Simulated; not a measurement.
# PtS2 monolayer (1T) under biaxial strain in the plane of the sheet

Wanted: the shifts of the zone-centre modes of PtS2 monolayer (1T) with strain.

Method: DFT PBEsol, scalar-relativistic, plane waves, PAW; PAW set soft_1.

**1. The structure**

The cell holds 3 atoms: 1 Pt and 2 S. Its edges and angles: a = 3.520 Å, b = 3.520 Å, c = 29.504 Å, α = 90.0°, β = 90.0°, γ = 120.0°. Vacuum lies along c. The height across the vacuum is the one that the program set for its solve, not the one typed.

**2. A rough relaxation first**

The start is far from rest, so a relaxation with loose tolerances brings it close first. The program lengthens the typed cell of 20.0 Å along the normal to 29.5 Å, as its cut-off of the electrostatics needs, and moves no atom.

input.yaml

```yaml
crystal:
  lattice:
    - [3.52, 0.0, 0.0]
    - [-1.76, 3.04841, 0.0]
    - [0.0, 0.0, 20.0]
  atoms:
    - { symbol: Pt, position: [0.0, 0.0, 0.5] }
    - { symbol: S, position: [0.333333, 0.666667, 0.5713] }
    - { symbol: S, position: [0.666667, 0.333333, 0.4287] }
  periodic: [true, true, false]
kpoints:
  mp_grid: { grid: [6, 6, 1] }
hamiltonian:
  xc: pbesol
  pseudopotentials: { kind: paw, paw: { folder: soft_1 }, xc_functional: pbe }
scf:
  occupations: { method: gaussian, width: 0.1 }
output:
  forces: true
  stress: true
  eigenvalues: true
relax:
  adjacent_minimum: "off"
  f_tol: 0.05
  max_steps: 80
  cell: { stress_2d_tol: 0.02 }
```

On the command line:

```console
$ dft run input.yaml --threads 4 --pin off --max-ram 16384MiB --backend cpu --events-out ev --progress --plain --runs-dir out
```

Numbers of over 12 decimals in the logs are rounded to 6 here.

Output:

```text
[...]
F+E_penalty+E_count = -14156.38308816 eV   max|allowed force component| = 2.921e-3 eV/Å   (the final SCF, on the basis selected at the relaxed cell)
  cell:  # Å, volume = 319.5906 Å³
    - [3.536643, 0.0, 0]
    - [-1.768321, 3.062823, 0]
    - [0, 0, 29.504]
  atoms:
    - { symbol: Pt, position: [0, 0, 0.338937] }
    - { symbol: S, position: [0.333333, 0.666667, 0.380133] }
    - { symbol: S, position: [0.666667, 0.333333, 0.297741] }
[key lines of the parts left out:]
SCF converged after 7 iterations
Free energy (F): -14156.383088 eV
Fermi energy:    -5.319802 eV
P = ½ c Tr σ = 0.0158 N/m
```

Run time: 4.8 s. Hardware: 4 threads of Arm Neoverse V2, shared host; peak memory 0.53 GiB; 17 s of CPU time.

Relaxation path:

| step | energy less that of the first step (eV) | largest force component (eV/Å) | volume (Å³) |
| --- | --- | --- | --- |
| 1 | 0.0000 | 2.2322 | 316.59 |
| 2 | -0.4765 | 0.0099 | 315.10 |
| 3 | -0.4801 | 0.0141 | 318.84 |
| 4 | -0.4802 | 0.0030 | 319.59 |
| 5* | -0.4803 | 0.0029 | 319.59 |

Relaxation steps marked * repeat the geometry before them on a plane-wave basis chosen anew for their cell, so energy and pressure can jump there.

The run keeps the 12 symmetry operations that it works with, so distortions that break them were not tested.

| cell as run | before | after | change |
| --- | --- | --- | --- |
| a (Å) | 3.520 | 3.537 | +0.5 % |
| b (Å) | 3.520 | 3.537 | +0.5 % |

The atoms that moved most (Å, along periodic axes as changes of fractional coordinates times the final cell, across vacuum about the mean position):

| atom | dx | dy | dz | length |
| --- | --- | --- | --- | --- |
| S2 | 0.000 | 0.000 | -0.211 | 0.211 |
| S3 | 0.000 | 0.000 | 0.211 | 0.211 |

The relaxed structure:

```xyz
3
Lattice="3.5366 0.0000 0.0000 -1.7683 3.0628 0.0000 0.0000 0.0000 29.5040" Properties=species:S:1:pos:R:3
Pt    0.0000    0.0000   10.0000
S     0.0000    2.0419   11.2154
S     1.7683    1.0209    8.7846
```

A gap read on the k-mesh alone can miss the band edges.

Numbers from this step:

* gap on the k-mesh: 2.063 eV
* area per atom: 3.611 Å²

The relaxation ends with a largest force component of 0.0029 eV/Å.

**3. Bringing the structure to rest**

The cell and atoms are relaxed, since residual forces and stress would shift the frequencies.

input.yaml

```yaml
crystal:
  lattice:
    - [3.53664299, 0.0, 0.0]
    - [-1.768321495, 3.0628226735, 0.0]
    - [0.0, 0.0, 29.504]
  atoms:
    - { symbol: Pt, position: [0.0, 0.0, 0.3389370933] }
    - { symbol: S, position: [0.3333333333, 0.6666666667, 0.3801328872] }
    - { symbol: S, position: [0.6666666667, 0.3333333333, 0.2977412993] }
  periodic: [true, true, false]
kpoints:
  mp_grid: { grid: [9, 9, 1] }
hamiltonian:
  xc: pbesol
  pseudopotentials: { kind: paw, paw: { folder: soft_1 }, xc_functional: pbe }
scf:
  occupations: { method: gaussian, width: 0.02 }
output:
  forces: true
  stress: true
  eigenvalues: true
  write_density: true
  write_potential: true
  elf: true
  volumetric_format: npy
relax:
  adjacent_minimum: "off"
  f_tol: 0.005
  max_steps: 80
  cell: { stress_2d_tol: 0.02 }
```

Output:

```text
[...]
Crystal: 3 atoms, lattice volume = 319.591 Å³
Basis set: ecut = 420 eV, 6165 PW (Γ), exchange–correlation on 48×48×400 points (8 copies of the dense FFT grid, shifted against one another)
Bands: 19, of which v1, the nominal top of the filled ones, is band 15 counted from 1 (14 counted from 0)
Symmetry: 12 space group operations
[...]
k-points: 12 of 81
[...]
SCF iter   1: F=—  HF=-14157.733485 eV  |F-HF|=—  |Δ(HF+E_count)|=         —  Δρ=4.21e-2  dr2=6.70e0  ethr=3.10e-3  ⟨swp⟩=16.7  Hψ=2370  notcnv=0
[...]
SCF iter   9: F=-14156.381799 eV  HF=-14156.381799 eV  |F-HF|=1.84e-8  |Δ(HF+E_count)|=   6.74e-9  Δρ=1.91e-6  dr2=2.75e-8  ethr=3.33e-10  ⟨swp⟩=13.1  Hψ=1974  notcnv=0
SCF 1 converged in 9 iterations: F = -14156.381799 eV  dr2 = 2.75e-8
[...]
relax step   1: F+E_penalty+E_count = -14156.38179923 eV  Δ(F+E_penalty+E_count) = +0.000e0 eV  max|allowed force component| = 1.163e-2 eV/Å  Δτ_max = 0.0000 Å  P = +0.010 N/m  Ω = 319.591 Å³  fix = [c, alpha, beta]  reactions: c +0.000 N/m  (9 SCF iters, dr2 threshold 1.00e-7 eV, accepted)
Crystal: 3 atoms, lattice volume = 319.433 Å³
[...]
SCF iter   5: F=-14156.381820 eV  HF=-14156.381820 eV  |F-HF|=2.49e-9  |Δ(HF+E_count)|=   8.78e-9  Δρ=1.12e-6  dr2=3.71e-9  ethr=2.82e-11  ⟨swp⟩=15.2  Hψ=2532  notcnv=0
SCF 2 converged in 5 iterations: F = -14156.381820 eV  dr2 = 3.71e-9
relax step   2: F+E_penalty+E_count = -14156.38182002 eV  Δ(F+E_penalty+E_count) = -2.079e-5 eV  max|allowed force component| = 4.074e-3 eV/Å  Δτ_max = 0.0017 Å  P = -0.010 N/m  Ω = 319.433 Å³  energy of the carried Pulay correction = +7.993e-6 eV  fix = [c, alpha, beta]  reactions: c -0.000 N/m  (5 SCF iters, dr2 threshold 8.45e-9 eV, accepted)
[...]
SCF iter   1: F=—  HF=-14156.381850 eV  |F-HF|=—  |Δ(HF+E_count)|=         —  Δρ=1.84e-6  dr2=1.01e-8  ethr=2.15e-7  ⟨swp⟩=6.1  Hψ=3624  notcnv=0
eigensolver tolerance schedule: the retry pair's looser diagonalisation over-reported the residual by 6405.89 of it (diagonalisation noise at 0.80 of the residual, at the tolerance the schedule requests for it); recorded, not acted on — ethr = c·dr2/N_el stays at c = 1.0e-1
SCF iter   2: F=—  HF=-14156.381813 eV  |F-HF|=—  |Δ(HF+E_count)|=   3.72e-5  Δρ=1.42e-6  dr2=8.28e-9  ethr=3.36e-11  ⟨swp⟩=6.5  Hψ=963  notcnv=0
[...]
SCF iter   7: F=-14156.381813 eV  HF=-14156.381813 eV  |F-HF|=4.73e-11  |Δ(HF+E_count)|=  2.18e-11  Δρ=1.56e-8  dr2=1.13e-12  ethr=1.00e-12  ⟨swp⟩=10.3  Hψ=1755  notcnv=0
SCF 3 converged in 7 iterations: F = -14156.381813 eV  dr2 = 1.13e-12
relax step   3: F+E_penalty+E_count = -14156.38181285 eV  Δ(F+E_penalty+E_count) = +7.171e-6 eV  max|allowed force component| = 4.071e-3 eV/Å  Δτ_max = 0.0000 Å  P = -0.010 N/m  Ω = 319.433 Å³  fix = [c, alpha, beta]  reactions: c -0.000 N/m  stress off target by 1.01e-2 N/m on what of the cell is left free  SCF on the basis re-selected at this cell (its energy is not comparable with the rows above)  (7 SCF iters)
basis re-selected at this cell: Δ(F+E_penalty+E_count) = +7.171e-6 eV, ΔP = -0.000 N/m vs the last step (what re-selecting the basis moved, of the pressure what is left beyond the Pulay correction that the steps carried, after the strain that the cell walked since its last selection, with what the two solves' SCF thresholds leave and, on support functions, any second-order correction that the steps lacked; it is no m [...]
SCF converged after 7 iterations
Free energy (F): -14156.381813 eV
[...]
Internal energy: -14156.381813 eV  (E = F + TS)
E sigma→0 (E₀):  -14156.381813 eV
Fermi energy:    -5.479521 eV
[...]
--- Forces (eV/Å), atoms counted from 1 ---
  atom   1  Pt     0.00000000    -0.00000000     0.00000000
  atom   2  S     -0.00000000    -0.00000000    -0.00407057
  atom   3  S     -0.00000000     0.00000000     0.00407057
  max |Σ_I F_I| component: 2.08e-17 eV/Å
--- 2D stress c σ (N/m, compression-positive) ---
       -0.010103      -0.000000      -0.000000
        0.000000      -0.010103      -0.000000
       -0.000000      -0.000000      -0.000000
  P = ½ c Tr σ = -0.0101 N/m
--- Band table (eV; the first three rows and the last of 12) ---
  k-point 0: bands = [... 11 lower, -7.1482, -7.0716, -6.6344, -6.6344, -3.0329, -3.0329, -0.8467, -0.6524]
  k-point 1: bands = [... 11 lower, -7.7694, -6.8309, -6.5709, -6.3904, -3.7644, -3.2415, -0.4930, -0.2695]
  k-point 2: bands = [... 11 lower, -8.3658, -6.6748, -6.6167, -6.4698, -4.5686, -3.4907, 0.0035, 0.3001]
  k-point 11: bands = [... 11 lower, -8.9467, -8.7062, -7.0909, -7.0909, -4.1727, -4.1727, 0.6037, 2.6426]
--- Relaxed structure (2 steps of the walk, 2 accepted, 1 SCFs on fresh bases) ---
[...]
cell:  # Å, volume = 319.4331 Å³
    - [3.535772, 0.0, 0]
    - [-1.767886, 3.062068, 0]
    - [0, 0, 29.504]
  atoms:
    - { symbol: Pt, position: [0, 0, 0.338937] }
    - { symbol: S, position: [0.333333, 0.666667, 0.380190] }
    - { symbol: S, position: [0.666667, 0.333333, 0.297684] }
```

Run time: 5 s. Hardware: 4 threads; peak memory 0.59 GiB; 18 s of CPU time.

Little changed from the start: no atom moved by 0.005 Å and no cell edge by 0.1 %.

This step gave:

| Quantity | Value |
| --- | --- |
| gap on the k-mesh | 1.822 eV |
| area per atom | 3.609 Å² |

Valence density in the ac plane at fractional y = 0.000, with atoms of Pt within 0.2 Å of it. It is the smooth field of the valence electrons, not physical close to the nuclei.

Ten steps, logarithmic in the rise over the least value, from '0' (0.00 × 1e0 e/Å³) to '9' (7.78 × 1e0 e/Å³), each cell a mean:
```
00000000000000
00000000000000
00000000000000
00000000000000
00000000000000
00000000000000
00000000000000
00000000000000
00000000000000
00000000000000
00000000000000
00000000000000
00000000000000
00000000000000
22222333322222
99864333335789
87643333334567
00011122211100
00000000000000
00000000000000
00000000000000
00000000000000
00000000000000
00000000000000
```
Columns run along a (3.5 Å), rows up along c (29.5 Å). Atoms in or near the plane, at fractional coordinates: Pt at (0.00, 0.34).

Electrostatic potential energy in the ac plane at fractional y = 0.000, with atoms of Pt within 0.2 Å of it. With pseudopotentials it is smooth inside the atoms' cores, unlike the true potential.

Ten even steps from '_' (-18 eV) to '@' (0 eV), each cell a mean:
```
@@@@@@@@@@@@@@@@@@@@@@@@@@@@
@@@@@@@@@@@@@@@@@@@@@@@@@@@@
@@@@@@@@@@@@@@@@@@@@@@@@@@@@
@@@@@@@@@@@@@@@@@@@@@@@@@@@@
@@@@@@@@@@@@@@@@@@@@@@@@@@@@
@@@@@@@@@@@@@@@@@@@@@@@@@@@@
@@@@@@@@@@@@@@@@@@@@@@@@@@@@
@@@@@@@@@@@@@@@@@@@@@@@@@@@@
@@@@@@@@@@@@@@@@@@@@@@@@@@@@
@@@@@@@@@@@@@@@@@@@@@@@@@@@@
@@@@@@@@@@@@@@@@@@@@@@@@@@@@
@@@@@@@@@@@@@@@@@@@@@@@@@@@@
@@@@@@@@@@@@@@@@@@@@@@@@@@@@
@@@@@@@@@@@@@@@@@@@@@@@@@@@@
####%%%%####******##%%%%####
______..--**####**++::______
::::--==++****++****++--::::
@@@@@@@@@@%%%%%%%%%%@@@@@@@@
@@@@@@@@@@@@@@@@@@@@@@@@@@@@
@@@@@@@@@@@@@@@@@@@@@@@@@@@@
@@@@@@@@@@@@@@@@@@@@@@@@@@@@
@@@@@@@@@@@@@@@@@@@@@@@@@@@@
@@@@@@@@@@@@@@@@@@@@@@@@@@@@
@@@@@@@@@@@@@@@@@@@@@@@@@@@@
```
Columns run along a (3.5 Å; values clipped at the 3rd and 97th percentile), rows up along c (29.5 Å). Atoms in or near the plane, at fractional coordinates: Pt at (0.00, 0.34).

ELF in the ac plane at fractional y = 0.000, with atoms of Pt within 0.2 Å of it. It is the smooth field of the valence electrons, not physical close to the nuclei.

Ten even steps from '0' (0.00) to '9' (0.68), each cell a mean:
```
00000000000000
00000000000000
00000000000000
00000000000000
00000000000000
00000000000000
00000000000000
00000000000000
00000000000000
00000000000000
00000000000000
00000000000000
00000000000000
00001345431000
22236899985322
88754444444678
66545777765456
00124789863110
00000111100000
00000000000000
00000000000000
00000000000000
00000000000000
00000000000000
```
Columns run along a (3.5 Å), rows up along c (29.5 Å). Atoms in or near the plane, at fractional coordinates: Pt at (0.00, 0.34).

**4. Tight relaxation**

Phonons need small forces and stress, so the relaxation is finished with tight tolerances on 9×9×1 k points.

input.yaml, the sections that differ from step 3:

```yaml
crystal:
  lattice:
    - [3.5357715393, 0.0, 0.0]
    - [-1.7678857697, 3.062067975, 0.0]
    - [0.0, 0.0, 29.504]
  atoms:
    - { symbol: Pt, position: [0.0, 0.0, 0.3389370933] }
    - { symbol: S, position: [0.3333333333, 0.6666666667, 0.3801902729] }
    - { symbol: S, position: [0.6666666667, 0.3333333333, 0.2976839136] }
  periodic: [true, true, false]
scf:
  occupations: { method: fixed }
output:
  forces: true
  stress: true
  eigenvalues: true
relax:
  adjacent_minimum: "off"
  f_tol: 0.001
  max_steps: 60
  cell: { stress_2d_tol: 0.002 }
# kpoints, hamiltonian: as in step 3
```

Output:

```text
[...]
Crystal: 3 atoms, lattice volume = 319.433 Å³
Basis set: ecut = 420 eV, 6165 PW (Γ), exchange–correlation on 48×48×400 points (8 copies of the dense FFT grid, shifted against one another)
Bands: 19, of which v1, the nominal top of the filled ones, is band 15 counted from 1 (14 counted from 0)
Symmetry: 12 space group operations
[...]
k-points: 12 of 81
[...]
--- Relaxed structure (3 steps of the walk, 3 accepted, 1 SCFs on fresh bases) ---
[...]
cell:  # Å, volume = 319.4470 Å³
    - [3.535849, 2.886810816593452e-11, 0]
    - [-1.767924, 3.062135, 0]
    - [0, 0, 29.504]
  atoms:
    - { symbol: Pt, position: [0, 0, 0.338937] }
    - { symbol: S, position: [0.333333, 0.666667, 0.380178] }
    - { symbol: S, position: [0.666667, 0.333333, 0.297696] }
[key lines of the parts left out:]
SCF converged after 8 iterations
Free energy (F): -14156.381815 eV
Fermi energy:    -6.390493 eV
P = ½ c Tr σ = -0.0002 N/m
```

Elapsed: 5.8 s, on 4 threads; peak memory 0.58 GiB; 21 s of CPU time.

Little changed from the start: no atom moved by 0.005 Å and no cell edge by 0.1 %.

The largest force component left is 0.0096 meV/Å, within the tolerances set.

**5. Zone-centre response at rest**

The force constants come from the linear response of the density to a displacement.

The modes at rest are the reference of the series.

input.yaml, the sections that differ from step 4:

```yaml
crystal:
  lattice:
    - [3.5358486852, 0.0, 0.0]
    - [-1.7679243426, 3.0621347853, 0.0]
    - [0.0, 0.0, 29.504]
  atoms:
    - { symbol: Pt, position: [0.0, 0.0, 0.3389370933] }
    - { symbol: S, position: [0.3333333333, 0.6666666667, 0.3801783493] }
    - { symbol: S, position: [0.6666666667, 0.3333333333, 0.2976958373] }
  periodic: [true, true, false]
output:
  eigenvalues: true
phonons:
  method: dfpt
# kpoints, hamiltonian, scf: as in step 4
# relax: removed
```

Output:

```text
Warning: crystal.symmetry: narrowed to the stabiliser of the run's FFT grids — unitary ops 12 → 6. A phonons.method: dfpt run fills in the rows of the dynamical matrix that it does not solve by its symmetry operations, which is exact only for operations that map its FFT grids onto themselves: filled in by any other, the frequencies could depend on the order in which like atoms are typed, or, by more than the grids' own error, on where the crystal sits among the grids' points. Excluded: 6 operations. The run can therefore solve more perturbations, solve them on more k-points, or both, and cost more. [rest of the remark cut]
[...]
Crystal: 3 atoms, lattice volume = 319.447 Å³
Basis set: ecut = 420 eV, 6165 PW (Γ), exchange–correlation on 48×48×400 points (8 copies of the dense FFT grid, shifted against one another)
Bands: 19, of which v1, the nominal top of the filled ones, is band 15 counted from 1 (14 counted from 0)
Symmetry: 12 space group operations
k-points: 25 of 81 (irreducible under 2 space group operations, time reversal used)
[...]
SCF iter   1: F=—  HF=-14157.731821 eV  |F-HF|=—  |Δ(HF+E_count)|=         —  Δρ=4.20e-2  dr2=6.65e0  ethr=3.10e-3  ⟨swp⟩=7.9  Hψ=3130  notcnv=0  defer=49
[...]
SCF iter  11: F=-14156.381815 eV  HF=-14156.381815 eV  |F-HF|=9.09e-12  |Δ(HF+E_count)|=  1.86e-10  Δρ=7.75e-8  dr2=2.15e-11  ethr=1.00e-12  ⟨swp⟩=25.1  Hψ=6634  notcnv=0
SCF 1 converged in 11 iterations: F = -14156.381815 eV  dr2 = 2.15e-11
[...]
DFPT response loops at Γ: preconditioner auto → none (the input reference at scf.mixing.eps_inf says where Resta's filter doesn't serve); β = 0.50; Broyden in place of MSR1
SCF converged after 11 iterations
Free energy (F): -14156.381815 eV
[...]
Internal energy: -14156.381815 eV  (E = F + TS)
E sigma→0 (E₀):  -14156.381815 eV
Fermi energy:    -6.390496 eV
[...]
--- Band table (eV; the first three rows and the last of 25) ---
  k-point 0: bands = [... 11 lower, -7.1474, -7.0714, -6.6351, -6.6351, -3.0321, -3.0321, -0.8464, -0.6530]
  k-point 1: bands = [... 11 lower, -7.7693, -6.8305, -6.5716, -6.3905, -3.7639, -3.2408, -0.4928, -0.2699]
  k-point 2: bands = [... 11 lower, -8.3660, -6.6756, -6.6162, -6.4697, -4.5684, -3.4901, 0.0030, 0.3002]
  k-point 24: bands = [... 11 lower, -8.4876, -7.9477, -7.5159, -6.4595, -4.4395, -3.7563, 0.4788, 1.0793]
--- Phonons (Γ-DFPT): 6 representative perturbations + reference, on 25 of 81 k-points (Σ response iterations 29) ---
  ASR residual: 2.784e-4 → 0.000e0 eV/Å²; symmetrization residual: 1.037e-5 eV/Å²
  The last average, over the group as it would stand without the narrowing to the FFT grids, took up to 7.021e-7 eV/Å² of the zone centre's force constants
  ASR residual per site (eV/Å²): 2.78e-4 5.43e-5 5.71e-5
  Γ frequencies (cm⁻¹): 0.00 0.00 0.00 300.02 300.02 320.25 320.25 325.78 335.21
  non-analytic LO–TO correction: not included (Born effective charges unavailable; polar crystals: no LO–TO splitting at Γ)
```

It took 28 s on 4 threads; peak memory 0.94 GiB.

Numbers from this step:

```
sum-rule residual before enforcement                    : 2.78e-4 eV/Å²
point group                                             : -3m
highest optical mode at the zone centre (no LO-TO term) : 335.2 cm⁻¹
lowest optical zone-centre mode                         : 300.0 cm⁻¹
```

Without the LO-TO term. Patterns of degenerate modes are one choice out of their space. The modes at Γ (shares of kinetic energy by element, %):

| mode | frequency (cm⁻¹) | symmetry | Pt % | S % |
| --- | --- | --- | --- | --- |
| 1 | 0.0 | acoustic | 75 | 25 |
| 2 | 0.0 | acoustic | 75 | 25 |
| 3 | 0.0 | acoustic | 75 | 25 |
| 4 | 300.0 | Eg | 0 | 100 |
| 5 | 300.0 | Eg | 0 | 100 |
| 6 | 320.2 | Eu | 25 | 75 |
| 7 | 320.2 | Eu | 25 | 75 |
| 8 | 325.8 | A2u | 25 | 75 |
| 9 | 335.2 | A1g | 0 | 100 |

Displacements in mode 4 (300.0 cm⁻¹), the largest set to 1:
```
Pt1  0.00  0.00  0.00
S2  -0.54  1.00  0.00
S3   0.54 -1.00  0.00
```

Displacements in mode 9 (335.2 cm⁻¹), the largest set to 1:
```
Pt1  0.00  0.00  0.00
S2   0.00  0.00  1.00
S3   0.00  0.00 -1.00
```

Before it was imposed, the acoustic sum rule was missed by 2.8e-4 eV/Å². Small misses are needed for a sound result but don't prove that mesh and cutoff are converged. The lowest optical mode is real, 300 cm⁻¹.

(Continued in part 2 of 2.)

[Logs are printed without paths, hosts, clocks, repeated set-up lines and the standing remarks that a program may print on its own settings, such as how far it seeks lower states.]

[Hosts, paths, dates, database ids (printed as entryN), source tags and the programs' standing remarks are cut or masked in the printed files.]
